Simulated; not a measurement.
Calculated with an electronic-structure code: BeSe, settings compared

The input file (plane waves):

```yaml
crystal:
  lattice:
    - [3.587599, 0.0, 0.0]
    - [-1.793799, 3.106954, 0.0]
    - [0.0, 0.0, 5.861497]
  atoms:
    - { symbol: Be, position: [0.0, 0.0, 0.0] }
    - { symbol: Be, position: [0.0, 0.0, 0.5] }
    - { symbol: Se, position: [0.33333, 0.66667, 0.25] }
    - { symbol: Se, position: [0.66666, 0.33333, 0.75] }
  symmetry: { tolerance: 0.0003 }
kpoints:
  mp_grid: { grid: [6, 6, 3], shift: [0, 0, 0] }
magnetization:
  spin_polarized: false
scf:
  occupations: { method: cold, width: 0.0198 }
hamiltonian:
  pseudopotentials: { kind: paw }
  xc: pbe
basis:
  ecutwfc: 420
output:
  forces: true
  stress: true
  eigenvalues: true
  write_density: true
  write_potential: true
  elf: true
  volumetric_format: npy
relax:
  max_steps: 40
  cell: {}
```

The command:

```bash
dft run input.yaml --threads 1 --pin off --max-ram 2560MiB --backend cpu --events-out ev --progress --plain --runs-dir out
```

Origin of the cell: a known structure type with other elements, at an estimated volume, so it need not be a known compound.

Output of this run (shortened):

```
SCF iter   1: F=—  HF=-11124.681931 eV  Δρ=2.72e-3  dr2=6.36e-3
SCF iter   2: F=—  HF=-11124.680520 eV  S|Δr|=    0.00e0  Δρ=1.25e-3  dr2=1.25e-3
SCF iter   3: F=—  HF=-11124.680334 eV  S|Δr|=    0.00e0  Δρ=3.27e-4  dr2=9.09e-5
SCF iter   4: F=—  HF=-11124.680316 eV  S|Δr|=    0.00e0  Δρ=1.20e-4  dr2=9.56e-6
SCF iter   5: F=—  HF=-11124.680316 eV  S|Δr|=    0.00e0  Δρ=1.85e-5  dr2=1.74e-7
SCF iter   6: F=-11124.680316 eV  HF=-11124.680316 eV  S|Δr|=    0.00e0  Δρ=2.25e-6  dr2=2.19e-9
relax step   1: F+E_penalty+E_count = -11124.680316 eV  Δ(F+E_penalty+E_count) = +0.000e0 eV  max|allowed force component| = 3.469e-17 eV/Å  Δτ_max = 0.0000 Å  P = -6.758 GPa  Ω = 65.335 Å³ […]
relax step   2: F+E_penalty+E_count = -11124.834339 eV  Δ(F+E_penalty+E_count) = -1.540e-1 eV  max|allowed force component| = 3.701e-17 eV/Å  Δτ_max = 0.0000 Å  P = -0.746 GPa  Ω = 60.104 Å³ […]
relax step   3: F+E_penalty+E_count = -11124.835749 eV  Δ(F+E_penalty+E_count) = -1.410e-3 eV  max|allowed force component| = 5.320e-17 eV/Å  Δτ_max = 0.0000 Å  P = +0.132 GPa  Ω = 59.502 Å³ […]
relax step   4: F+E_penalty+E_count = -11124.835778 eV  Δ(F+E_penalty+E_count) = -2.922e-5 eV  max|allowed force component| = 1.457e-16 eV/Å  Δτ_max = 0.0000 Å  P = -0.004 GPa  Ω = 59.594 Å³ […]
relax step   5: F+E_penalty+E_count = -11124.835291 eV  Δ(F+E_penalty+E_count) = +4.874e-4 eV  max|allowed force component| = 1.735e-16 eV/Å  Δτ_max = 0.0000 Å  P = -0.008 GPa  Ω = 59.594 Å³  stress off target by 1.14e-2 GPa […]
SCF 5 converged in 5 iterations: F = -11124.835291 eV  dr2 = 3.33e-11
basis re-selected at this cell: Δ(F+E_penalty+E_count) = +4.874e-4 eV, ΔP = -0.004 GPa vs the last step (what re-selecting the basis moved, of the pressure what is left beyond the Pulay corre […]
SCF converged after 5 iterations
Stability not checked: this state was not tested for a lower state beside it, because cold or Methfessel-Paxton smearing, or corrected tetrahedra, fill the levels in a way that the test cannot read (fill_not_monotonic; […]
Free energy (F): -11124.835291 eV
Harris-Foulkes:  -11124.835291 eV  (|F-HF|=2.73e-11)
Internal energy: -11124.835291 eV  (E = F + TS)
E sigma→0 (E₀):  -11124.835291 eV
Fermi energy:    10.018725 eV
--- Per-component energies (eV) ---
  E_band       = -694.477319
  E_kinetic    = 276.667954
  E_local      = -4688.978041  (includes V_loc(G=0)·N_el)
  E_nonlocal   = -1184.542081
  E_hartree    = 2352.041029
  E_xc         = -248.029322
  E_vxc        = -238.364540  (∫ρ·V_xc dr)
  E_paw        = -3940.577298  (= ΣΔE_a)
  E_vpaw       = 436.658371  (= ΣTr[D̂ρ^β])
  E_aug_tail   = -0.001151  (compensation charges beyond the density's cutoff)
  E_ewald      = -3691.416382
  E_smearing   = 0.000000  (= −TS)
  Σ components = -11124.835291   (vs F -11124.835291, Δ=0.00e0)
--- Forces (eV/Å), atoms counted from 1 ---
  atom   1  Be    -0.000000    -0.000000    -0.000000
  atom   2  Be     0.000000     0.000000     0.000000
  atom   3  Se    -0.000000    -0.000000     0.000000
  atom   4  Se     0.000000     0.000000    -0.000000
  max |Σ_I F_I| component: 4.63e-17 eV/Å
--- Stress (GPa, compression-positive) ---
       -0.011445      -0.000000       0.000000
       -0.000000      -0.011445       0.000000
        0.000000      -0.000000      -0.002165
  P = ⅓ Tr σ = -0.0084 GPa (-0.084 kbar)
--- Relaxed structure (4 steps of the walk, 4 accepted, 1 SCFs on fresh bases) ---
  F+E_penalty+E_count = -11124.835291 eV   max|allowed force component| = 1.735e-16 eV/Å   (the final SCF, on the basis selected at the relaxed cell)
  cell:  # Å, volume = 59.5941 Å³
    - [3.521824, -2.833e-7, 0.0]
    - [-1.760912, 3.049989, 0.0]
    - [0.0, 0.0, 5.548010]
  atoms:
    - { symbol: Be, position: [2.775e-17, 0.0, 0.0] }
    - { symbol: Be, position: [2.775e-17, 0.0, 0.500000] }
    - { symbol: Se, position: [0.333333, 0.666667, 0.250000] }
    - { symbol: Se, position: [0.666667, 0.333333, 0.750000] }
```

The same input was run again with these changes:

1. `scf.initial_density.chi_scale` default → 0.3; `basis.ecutwfc` 420 → "33.1 Ry"
2. `scf.eigensolver.kind` default → davidson; `basis.precision` default → f64; `scf.occupations.width` 0.0198 → default; `scf.occupations.method` cold → tetrahedron_uncorrected; `kpoints.mp_grid.grid` [6, 6, 3] → [5, 5, 2]
3. `scf.convergence.dr2_threshold` default → 1.0e-11
4. `hamiltonian.xc` pbe → r2scan; `accuracy` default → high; `crystal.symmetry` { tolerance: 0.0003 } → { detect: false }

| run | end | SCF iterations | volume (Å³/atom) | max force component (eV/Å) | moment (μB) | ΔE(σ→0) (meV/atom) |
| --- | --- | --- | --- | --- | --- | --- |
| base | converged | 25 | 14.90 | 0.000 | – | 0 |
| 1 | converged | 26 | 14.90 | 0.000 | – | -0.14 |
| 2 | converged | 26 | 14.94 | 0.000 | – | 6.33 |
| 3 | converged | 37 | 14.90 | 0.000 | – | 0.00 |
| 4 | converged | 112 | 17.22 | 0.001 | – | – |

Energies are compared only where functional, datasets, charge and starting cell are the same.

Not properties of the system: run 2 (too coarse or loose: `kpoints.mp_grid.grid` = [5, 5, 2]).

Caveats of the base run: the relaxation held the start's symmetry, so the end may be a saddle point.

Run 2: forces and stress under tetrahedra may miss the slope of the energy.
Run 4: the cutoff lies below the datasets' advice; the program displaced the start to leave a saddle point.

The base run took 5.4 s on 1 thread of AMD EPYC 7R13 Processor (Zen 3), with other jobs on the host, peak memory 0.37 GiB, from the program's own first density.
